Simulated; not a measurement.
The calculation used DFT PBE, scalar-relativistic, plane waves, PAW. All cells share a 420 eV cutoff and Γ-centred k meshes spaced at most about 0.3 Å⁻¹ (about 0.25 or finer for metals, 2π included). No spin polarisation.

Temperature and zero-point effects are left out.

Question: Which of these relaxed structures of InGe₃O₃ is the lowest in energy?
A.

```
CELL_PARAMETERS angstrom
3.59700 0.00000 0.00000
0.00000 3.59700 0.00000
0.00000 0.00000 19.18695
ATOMIC_POSITIONS crystal
In 0.50000 0.00000 0.44268
In 0.00000 0.50000 0.55732
Ge 0.50000 0.00000 0.94529
Ge 0.00000 0.50000 0.05471
Ge 0.00000 0.50000 0.81481
Ge 0.50000 0.00000 0.70441
Ge 0.00000 0.50000 0.29559
Ge 0.50000 0.00000 0.18519
O 0.50000 0.50000 0.00000
O 0.00000 0.00000 0.00000
O 0.50000 0.50000 0.76010
O 0.00000 0.00000 0.76010
O 0.00000 0.00000 0.23990
O 0.50000 0.50000 0.23990
```

B.

```
CELL_PARAMETERS angstrom
3.88972 2.24573 2.17330
-3.88972 2.24573 2.17330
0.00000 -4.49147 2.17330
ATOMIC_POSITIONS crystal
In 0.44936 0.44936 0.44936
Ge 0.21103 0.83888 0.83888
Ge 0.83888 0.83888 0.21103
Ge 0.83888 0.21103 0.83888
O 0.11367 0.52351 0.11367
O 0.52351 0.11367 0.11367
O 0.11367 0.11367 0.52351
```

C.

```
CELL_PARAMETERS angstrom
5.52719 0.00000 0.00000
-2.76360 4.78669 0.00000
0.00000 0.00000 9.37526
ATOMIC_POSITIONS crystal
In 0.66667 0.33333 0.00000
In 0.33333 0.66667 0.00000
Ge 0.00000 0.65441 0.32561
Ge 0.34559 0.34559 0.32561
Ge 0.65441 0.00000 0.32561
Ge 0.65441 0.65441 0.67439
Ge 0.00000 0.34559 0.67439
Ge 0.34559 0.00000 0.67439
O 0.36082 0.36082 0.13306
O 0.00000 0.36082 0.86694
O 0.63918 0.00000 0.13306
O 0.00000 0.63918 0.13306
O 0.36082 0.00000 0.86694
O 0.63918 0.63918 0.86694
```

D.

```
CELL_PARAMETERS angstrom
2.93791 -4.01101 0.00000
2.93791 4.01101 0.00000
-2.41259 0.00000 5.56748
ATOMIC_POSITIONS crystal
In 0.97931 0.97931 0.06992
Ge 0.50438 0.50438 0.12952
Ge 0.77425 0.18562 0.58193
Ge 0.18562 0.77425 0.58193
O 0.80590 0.43037 0.36031
O 0.43037 0.80590 0.36031
O 0.06642 0.06642 0.48821
```

Answer: D. The next of these, A, lies 47 meV/atom higher. Forms: D Cm; A P4/nmm; C P-31m; B R3m. All come from invented guesses.

For metals, differences of a few meV/atom aren't resolved. No dispersion correction is applied, so the spacing and binding between layers, chains or molecules are poorly described (Cm, P4/nmm, P-31m), and this can change margins and order among such cells. In Cm, R3m an odd number of electrons in the primitive cell allows no gap without spin; a larger cell or a magnetic state could open one. Cells relaxed within their symmetry can be saddle points. Some structure types and database cells were kept out of the candidates from the start, so a known form may be missing.
